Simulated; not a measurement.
# LaC2 (CaC2-type structure)

Method: PBE with spin–orbit coupling; two-component spinors; PAW, 420 eV, Γ-centred 12×12×12 mesh, 0.05 eV Gaussian smearing; PAW files: the program's generated set soft_2.

```
La C
1.0
    -1.97617    1.97617    3.28538
     1.97617   -1.97617    3.28538
     1.97617    1.97617   -3.28538
La C
1 2
Cartesian
  0.0000 0.0000 0.0000
  0.0000 0.0000 2.6377
  0.0000 0.0000 3.9331
```

The start was a prototype's sites filled with these elements; the Crystallography Open Database holds the compound in this structure.

The run above is the reference. The same cell was run again with other input settings; several of them aren't fit for production, so the rows show the settings' effect and aren't properties of the material.

```tsv
keys changed	outcome	ΔE (meV/atom)	P (GPa)	gap on the mesh (eV)	cell moment (μB)	largest force component (eV/Å)	SCF iterations	rough core-seconds	new warnings
none (reference)	converged	0.0	0.0	metal	0.00 (no moment typed)	0.008	–	–	–
hamiltonian.xc: "pbe" → "lda"; scf.lower_state_search: "standard"	converged	–	-6.0	metal	0.00 (no moment typed)	0.455	8	70	–
hamiltonian.dispersion: "d3bj"; accuracy: "high"	converged	–	-2.2	metal	0.00 (no moment typed)	0.002	10	50	–
scf.mixing.preconditioner: "kerker_dos"; scf.occupations.width: 0.05 → null; scf.occupations.method: "gaussian" → "tetrahedron"	converged	-0.3	0.0	metal	0.00 (no moment typed)	0.023	8	70	band table not solved further; tetrahedron derivatives may miss energy slope
hamiltonian.hubbard: {"sites": [{"species": "La", "l": "f", "u_eff": 1.0}], "double_counting": "fll"}; kpoints.mp_grid.shift: [0.5, 0.5, 0.5]	converged	–	0.2	metal	0.00 (no moment typed)	0.065	8	130	filled band counts differ across k points
scf.mixing.algorithm: "msr1"; scf.mixing.beta: 0.05; scf.mixing.ndim: 2; hamiltonian.hubbard: {"sites": [{"species": "La", "l": "f", "u_eff": 2.0}], "double_counting": "amf"}	converged	–	0.0	metal	0.00 (no moment typed)	0.006	9	110	filled band counts differ across k points
basis.xc_grid: 4; basis.ecutwfc: 420 → "300 eV"	converged	102.8	0.3	metal	0.00 (no moment typed)	0.287	8	30	cutoff below recommended
hamiltonian.hubbard: {"sites": [{"species": "La", "l": "f", "u_eff": 8.0}], "double_counting": "amf"}	converged	–	0.0	metal	0.00 (no moment typed)	0.000	8	120	filled band counts differ across k points
basis.xc_grid: 3	converged	0.0	0.0	metal	0.00 (no moment typed)	0.008	8	100	–
```

ΔE is the energy with the smearing extrapolated to zero. It is left out where the change alters the Hamiltonian or the spin treatment. The varied runs start from atomic densities (corrected by the program's trained start where that serves), with the default search for lower states unless a row changes it.

(1) What happens with these changes: hamiltonian.xc: "pbe" → "rpbe"?

Answer:

(1) outcome converged, P (GPa) 2.5, gap on the mesh (eV) metal, cell moment (μB) 0.00 (no moment typed), largest force component (eV/Å) 0.249, SCF iterations 8, rough core-seconds 70.

The pair part of a dispersion correction pulls inward (a three-body part mostly pushes out), and in metals and ionic crystals with large ions it often overbinds.

Hardware for the timed runs behind this: 4 threads of Intel Xeon Platinum 8175M (Skylake/Cascade Lake). The hosts were shared, and the program was a development build.
